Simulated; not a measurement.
Theory: DFT PBE, scalar-relativistic, plane waves, PAW. All cells share a 420 eV cutoff and Γ-centred k meshes spaced at most about 0.3 Å⁻¹ (2π included). No spin polarisation.

Temperature and zero-point effects are left out.

Two forms of Y3AlN4 were relaxed alike.

A.

```
CELL_PARAMETERS angstrom
5.06205 0.00000 0.00000
0.00000 5.06205 0.00000
0.00000 0.00000 5.06205
ATOMIC_POSITIONS crystal
Y 0.50000 0.00000 0.00000
Y 0.00000 0.00000 0.50000
Y 0.00000 0.50000 0.00000
Al 0.50000 0.50000 0.50000
N 0.72737 0.27263 0.72737
N 0.72737 0.72737 0.27263
N 0.27263 0.27263 0.27263
N 0.27263 0.72737 0.72737
```

B.

```
CELL_PARAMETERS angstrom
3.33815 0.00000 0.00000
0.00000 4.82421 0.00000
0.00000 0.00000 6.67045
ATOMIC_POSITIONS crystal
Y 0.50000 0.50000 0.24038
Y 0.00000 0.00000 0.50000
Y 0.50000 0.50000 0.75962
Al 0.00000 0.00000 0.00000
N 0.00000 0.50000 0.50000
N 0.50000 0.00000 0.77442
N 0.00000 0.50000 0.00000
N 0.50000 0.00000 0.22558
```

Question: Which would you expect to be lower, and how large is the difference?

Answer: B is lower, by 80 meV/atom. A has Y and Al ordered on zinc blende sites, space group P-43m (No. 215), 16.2 Å³/atom and a gap of 0.70 eV on its mesh; B has Y and Al ordered on rock salt sites, space group Pmmm (No. 47), 13.4 Å³/atom and a gap of 0.43 eV. Counting N atoms around Al and Y (those within 1.25 times the shortest such distance or 1.15 times the sum of covalent radii, 1.27 where that leaves under three), A has Y 4, Al 4 and B has Y 6, Al 6. The denser one is the lower, and pressure would at first widen the difference. In A, Y has 4 N at 2.27 Å; Al is surrounded by 4 N at 1.99 Å; around N lie 1 Al at 1.99 Å and 3 Y at 2.27 Å. In B, around Y on a site of symmetry mm2 lie 6 N at 2.31–2.41 Å, 8 Y at 3.21–3.46 Å and 4 Al at 3.34 Å; Al is surrounded by 4 N at 2.25 Å, 2 N at 2.41 Å, 10 Y at 3.34 Å and 2 Al at 3.34 Å; N on a site of symmetry mmm is surrounded by 6 Y at 2.41 Å; 3 more sites not described. Both come from invented guesses. Shaken at random and relaxed again, B falls into a cell with Y and Al ordered on rock salt sites, space group Pm (No. 6), 50 meV/atom lower and the lowest form computed, so it is a saddle point or a shallow minimum.

Kohn–Sham gaps at this level usually fall short of measured ones. Cells without such a test can be saddle points. Some candidate types were left out of the draw beforehand, so a known form may be missing.
